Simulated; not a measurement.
# N started in the widest void in β-Si3N4, 43 atoms, charge 0 (first site at 0.068, 0.075, 0.448 in fractions of the cell)

All numbers come from an electronic-structure code (PAW, plane waves, no spin–orbit coupling) at the single k point (¼, ¼, ¼) without its symmetry partners. The atoms were relaxed with PBEsol in a fixed cell; other functionals are single points on those atoms unless said otherwise. The valence top and gap of the host come from its small cell on a dense mesh, with the band extrema sought between the mesh points, lined up by the mean potential, PBEsol gap 4.19 eV, HSE06 gap 5.76 eV, r²SCAN gap 4.98 eV.

Cell: a = 7.625 Å, b = 7.625 Å, c = 8.731 Å, α = 90.00°, β = 90.00°, γ = 120.00°.

Nearest atoms after relaxation, from the placed atom (for vacancies from the middle of the vacant sites): N at 1.49 Å, Si at 1.98 Å, N at 2.46 Å, N at 2.48 Å, Si at 2.49 Å, Si at 2.51 Å, N at 2.60 Å, Si at 2.66 Å.

Chemical potentials μ are those of reference phases of the elements at zero temperature by the same functional (the usual solids, diamond for C, grey Sn, and the molecules H2, N2, O2, F2, Cl2, Br2 and S8).

```
functional  E(defect) − E(host) − Σ nμ + q·E_VBM (eV)  monopole (eV)  alignment (eV)  formation energy at E_F = VBM (eV)  moment (μB)            wall time, shared host
    PBEsol                                       5.30           0.00            0.00                                5.30          1.0  13 s on NVIDIA H100 (relaxation)
     HSE06                                       5.75           0.00            0.00                                5.75          1.0               11 s on NVIDIA H100
    r²SCAN                                       5.59           0.00            0.00                                5.59          1.0              5.2 s on NVIDIA H100
```

HSE06 one-electron levels near the gap (the ten most localised at most), from the host's valence top:

```csv
level (eV),spin,filling,atoms sharing it,element of the atom with most weight
-0.25,up,1.00,8.5,N
-0.21,down,1.00,4.9,N
-0.21,up,1.00,8.3,N
0.08,up,1.00,4.9,N
0.43,down,1.00,3.5,N
3.69,down,0.00,2.2,N
```

r²SCAN one-electron levels near the gap (the ten most localised at most), from the host's valence top:

```csv
level (eV),spin,filling,atoms sharing it,element of the atom with most weight
-0.19,up,1.00,7.6,N
-0.16,down,1.00,4.7,N
-0.14,up,1.00,7.0,N
0.16,up,1.00,4.2,N
0.50,down,1.00,3.2,N
2.64,down,0.00,2.1,N
```

All elements are taken at their own reference at once; growth conditions shift these energies, within the limits that competing phases set.

One k point and a cell of this size can leave errors of several tenths of an eV in such numbers.
